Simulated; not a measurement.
# O started at a second open point in rocksalt NaF, 65 atoms, charge 0

Method: DFT, PBEsol, PAW, plane waves.

Command:

```sh
dft run in.yaml --threads 8 --pin off --max-ram 118750MiB --runs-dir r --events-out ev --progress --plain --backend cuda --devices 0,
```

The input less its lattice and atoms:

```yaml
crystal:
  symmetry: { detect: false }
kpoints:
  mp_grid: { grid: [1, 1, 1], shift: [0.25, 0.25, 0.25] }
hamiltonian:
  xc: pbesol
scf:
  occupations: { method: fermi_dirac, width: 0.01 }
relax:
  f_tol: 0.03
  max_steps: 80
  escape_saddle: false
  adjacent_minimum: "off"
output:
  forces: true
  eigenvalues: true
  populations: true
```

Start:

```
F Na O
1.0
     9.26000    0.00000    0.00000
     0.00000    9.26000    0.00000
     0.00000    0.00000    9.26000
F Na O
32 32 1
Direct
  0.24907 0.99679 0.99773
  0.24682 0.00069 0.50218
  0.24518 0.50214 0.00390
  0.25095 0.49822 0.50212
  0.75186 0.99675 0.00045
  0.75098 0.00155 0.50061
  0.74952 0.50334 0.00465
  0.74784 0.50567 0.50143
  0.00286 0.24947 0.00073
  0.00338 0.25320 0.49830
  0.99795 0.74905 0.99810
  0.99802 0.74948 0.50032
  0.50468 0.25133 0.00231
  0.50320 0.24816 0.50040
  0.50452 0.75000 0.99892
  0.49711 0.75233 0.50094
  0.99713 0.00073 0.25182
  0.99575 0.99640 0.75143
  0.00247 0.49825 0.24729
  0.99911 0.50124 0.74705
  0.49965 0.99957 0.25015
  0.50070 0.00389 0.75378
  0.50367 0.49791 0.25080
  0.50184 0.49640 0.74987
  0.25135 0.24950 0.25199
  0.24710 0.25088 0.75094
  0.25091 0.74916 0.24947
  0.25018 0.74896 0.74969
  0.74847 0.25383 0.24716
  0.74880 0.25196 0.74925
  0.74735 0.75098 0.25059
  0.75011 0.75432 0.75229
  0.99962 0.00206 0.99854
  0.99882 0.99982 0.49763
  0.99875 0.49885 0.99713
  0.99748 0.49963 0.50049
  0.49717 0.99762 0.99890
  0.50042 0.00260 0.50000
  0.49733 0.50015 0.99968
  0.50098 0.49916 0.50087
  0.24884 0.25516 0.99888
  0.24911 0.25212 0.50290
  0.25015 0.74857 0.00218
  0.24926 0.75235 0.50045
  0.74685 0.25087 0.00023
  0.74955 0.25291 0.49644
  0.75009 0.75115 0.00005
  0.75093 0.74952 0.49752
  0.25250 0.99961 0.24809
  0.24888 0.99772 0.74920
  0.25175 0.49769 0.25273
  0.24953 0.50329 0.74968
  0.74889 0.99669 0.25281
  0.75028 0.99954 0.75205
  0.75278 0.50177 0.25376
  0.75187 0.49910 0.74799
  0.00014 0.25313 0.25292
  0.00219 0.24759 0.75206
  0.00157 0.74950 0.24963
  0.00094 0.75002 0.74575
  0.50035 0.25132 0.24802
  0.49997 0.24779 0.75046
  0.50083 0.74951 0.25001
  0.49997 0.74518 0.75058
  0.37572 0.37673 0.37532
```

Steps:

```tsv
step	energy less the first (eV)	largest force component (eV/Å)
start	0.000	1.475
1	-1.066	0.761
2	-1.765	1.412
3	-2.226	2.435
4	-2.698	1.949
5	-3.077	1.077
6	-3.403	0.322
7	-3.547	0.399
8	-3.631	0.295
9	-3.705	0.377
10	-3.822	0.215
11	-3.879	0.058
12	-3.885	0.035
13	-3.888	0.096
14	-3.890	0.058
15	-3.903	0.023
16	-3.903	0.023
17	-3.904	0.033
18	-3.904	0.001
19	-3.904	0.001
```

A structure on the way, about -1.77 eV from the start:

```
F Na O
1.0
     9.26000    0.00000    0.00000
     0.00000    9.26000    0.00000
     0.00000    0.00000    9.26000
F Na O
32 32 1
Direct
  0.24975 0.99825 0.99840
  0.24927 0.99816 0.50139
  0.24789 0.50172 0.99687
  0.23734 0.50836 0.51443
  0.75025 0.99949 0.00046
  0.75228 0.99842 0.50022
  0.75123 0.50058 0.99950
  0.75267 0.50194 0.50167
  0.99919 0.25018 0.99869
  0.00111 0.25046 0.49957
  0.99936 0.75004 0.99977
  0.99959 0.75041 0.49988
  0.50054 0.25002 0.00147
  0.51393 0.23554 0.51371
  0.49990 0.75070 0.99954
  0.50025 0.75044 0.50137
  0.99810 0.99882 0.25062
  0.99969 0.99959 0.75021
  0.99667 0.50092 0.24854
  0.99883 0.50022 0.75077
  0.50004 0.99823 0.25032
  0.50018 0.99938 0.75281
  0.51501 0.50825 0.23741
  0.50130 0.50032 0.75299
  0.23793 0.23529 0.23762
  0.24956 0.24963 0.75060
  0.24870 0.75171 0.24855
  0.25052 0.75048 0.75063
  0.75001 0.25016 0.25043
  0.75194 0.25057 0.75221
  0.75012 0.75117 0.25100
  0.74996 0.75057 0.75060
  0.99969 0.00076 0.99991
  0.99984 0.99946 0.49950
  0.99766 0.50005 0.99762
  0.99571 0.49997 0.50134
  0.49945 0.99908 0.00000
  0.50163 0.99683 0.50152
  0.50077 0.50033 0.99611
  0.51188 0.50599 0.51186
  0.24864 0.25000 0.99652
  0.24873 0.24434 0.50355
  0.24934 0.75174 0.99834
  0.24989 0.75281 0.50033
  0.74923 0.25022 0.00068
  0.75327 0.24883 0.50132
  0.74949 0.75019 0.00039
  0.75203 0.75102 0.50006
  0.24975 0.99637 0.24918
  0.25015 0.99891 0.75038
  0.23487 0.51084 0.23549
  0.24936 0.50089 0.75446
  0.74986 0.99905 0.25059
  0.75036 0.99963 0.75064
  0.75475 0.50053 0.25001
  0.75177 0.49973 0.75134
  0.99663 0.24961 0.24958
  0.00026 0.24954 0.75071
  0.99789 0.75200 0.24976
  0.00031 0.75026 0.74919
  0.50251 0.24492 0.24960
  0.50161 0.24839 0.75368
  0.50068 0.75230 0.24997
  0.50036 0.75082 0.75190
  0.37050 0.39542 0.37179
```

End:

```xyz
65
Lattice="9.2600 0.0000 0.0000 0.0000 9.2600 0.0000 0.0000 0.0000 9.2600" Properties=species:S:1:pos:R:3 pbc="T T T"
F     2.3384    9.2459    9.2426
F     2.3381    9.2303    4.6086
F     2.3380    4.6201    9.2592
F     1.7823    4.0664    5.1674
F     6.9678    9.2497    9.2389
F     6.9641    9.2461    4.6082
F     6.9637    4.6204    9.2428
F     6.9479    4.6201    4.6086
F     0.0227    2.3047    9.2425
F     9.2263    2.2485    4.5884
F     0.0235    6.9369    9.2441
F     9.2580    6.9457    4.6127
F     4.6549    2.3055    9.2442
F     4.6638    2.2798    4.6130
F     4.6523    6.9342    9.2316
F     4.6893    6.9714    4.6040
F     0.0233    9.2444    2.2915
F     0.0229    9.2461    6.9237
F     9.2572    4.6158    2.2825
F     9.2258    4.6394    6.9810
F     4.6523    9.2571    2.2944
F     4.6551    9.2446    6.9234
F     4.6888    4.6252    2.2578
F     4.6638    4.6161    6.9491
F     2.3336    2.2794    2.2825
F     2.3576    2.2482    6.9808
F     2.3430    6.9710    2.2576
F     2.3342    6.9458    6.9488
F     6.9623    2.3054    2.2916
F     6.9640    2.3048    6.9238
F     6.9751    6.9343    2.2944
F     6.9627    6.9370    6.9233
Na    0.0191    9.2527    9.2358
Na    9.2556    9.2422    4.6098
Na    9.2550    4.6187    9.2467
Na    9.1000    4.6704    4.5574
Na    4.6571    9.2493    9.2395
Na    4.6798    9.2407    4.6083
Na    4.6799    4.6205    9.2486
Na    4.7753    4.6093    4.6199
Na    2.3366    2.2771    9.2466
Na    2.3882    2.1236    4.5579
Na    2.3384    6.9621    9.2484
Na    2.3276    7.0568    4.6193
Na    6.9707    2.3011    9.2358
Na    6.9600    2.2774    4.6099
Na    6.9672    6.9390    9.2395
Na    6.9585    6.9620    4.6083
Na    2.3384    9.2404    2.2670
Na    2.3369    9.2421    6.9510
Na    2.3262    4.6084    2.1703
Na    2.3894    4.6712    7.1086
Na    6.9671    9.2492    2.2896
Na    6.9709    9.2528    6.9275
Na    6.9581    4.6204    2.2669
Na    6.9600    4.6188    6.9513
Na    0.0141    2.2962    2.2977
Na    0.0410    2.3230    6.9056
Na    0.0361    6.9367    2.2919
Na    0.0145    6.9305    6.9321
Na    4.6544    2.3182    2.2922
Na    4.6486    2.2964    6.9323
Na    4.6471    6.9292    2.2997
Na    4.6551    6.9370    6.9107
O     2.6253    4.9060    4.3190
```

The calculation finished and met its thresholds.

Time: 21 s of wall time on one NVIDIA GB300 with 8 processor threads, on a host shared with other runs; peak host memory 1.7 GiB.

(1) How much energy did the relaxation gain, and which atom moved most?

The one k point has no symmetry partners, which can distort the end along one axis.

Results:

(1) 3.90 eV in 19 steps, from a start with small random displacements (neighbours that lie too close to an added atom are first pushed off); atom 65 (O) moved 1.86 Å, the median atom 0.06 Å (drift of the whole cell removed).
